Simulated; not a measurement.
The calculation used DFT PBE, scalar-relativistic, plane waves, PAW. Settings: cutoff 420 eV, Γ-centred meshes spaced at most about 0.3 Å⁻¹, and about 0.25 Å⁻¹ or finer for metals (2π included), Gaussian smearing. No spin polarisation.

The zero of energy is the elements' standard structures at the same level (F₂ as a molecule); no fitted shifts are applied.

These are static total energies at zero pressure. Larger cells and other orderings weren't all tried, so the list isn't exhaustive. Kohn–Sham gaps at this level usually fall short of measured ones.

A search for Y2SiF2 gave 7 distinct relaxed structures. Coordination counts F atoms around Si and Y (those within 1.25 times the shortest such distance or 1.15 times the sum of covalent radii; the shortest distance is added where it is long for a bond). Cells relaxed within their symmetry can be saddle points.

Q: Which structure of Y2SiF2 came out lowest?

A: The one with space group P-3m1 (No. 164), reached from: random cell. It has a = 4.062 Å, c = 6.611 Å, 18.9 Å³/atom, a gap of 0.13 eV on the mesh. Y has 1 F at 2.34 Å, 3 F at 2.56 Å and 3 Si at 2.85 Å; Si is surrounded by 6 Y at 2.85 Å; F is surrounded by 1 Y at 2.34 Å, 3 Y at 2.56 Å and 3 F at 2.69 Å. Its energy over the elements is −2.417 eV/atom. Whether it is stable depends on the other phases of the system, which aren't compared here. An observed structure of this formula, if there is one, may be missing.

```cif
data_structure
_symmetry_space_group_name_H-M 'P-3m1'
_symmetry_Int_Tables_number 164
_cell_length_a 4.0617
_cell_length_b 4.0617
_cell_length_c 6.6110
_cell_angle_alpha 90.000
_cell_angle_beta 90.000
_cell_angle_gamma 120.000
_cell_volume 94.45
loop_
_atom_site_label
_atom_site_type_symbol
_atom_site_symmetry_multiplicity
_atom_site_Wyckoff_symbol
_atom_site_fract_x
_atom_site_fract_y
_atom_site_fract_z
_atom_site_occupancy
Y1 Y 2 d 0.33333 0.66667 0.74426 1
Si1 Si 1 b 0.00000 0.00000 0.50000 1
F1 F 2 d 0.33333 0.66667 0.09893 1
```

Q: How much higher is the P6_3/mmc structure with 24.5 Å³/atom and coordination Y 3, Si 6 from 3.6 Å (reached from: EuIn2As2 type (P6_3/mmc))?

A: 135 meV/atom. It has no gap on its mesh.

Q: How much higher is the I4/mmm structure with 17.2 Å³/atom and coordination Y 4, Si 8 from 3.7 Å (reached from: BaB2Ir2 type (I4/mmm))?

A: 7 meV/atom. It has no gap on its mesh.

Some candidate types were left out of the draw beforehand, so a known form may be missing.
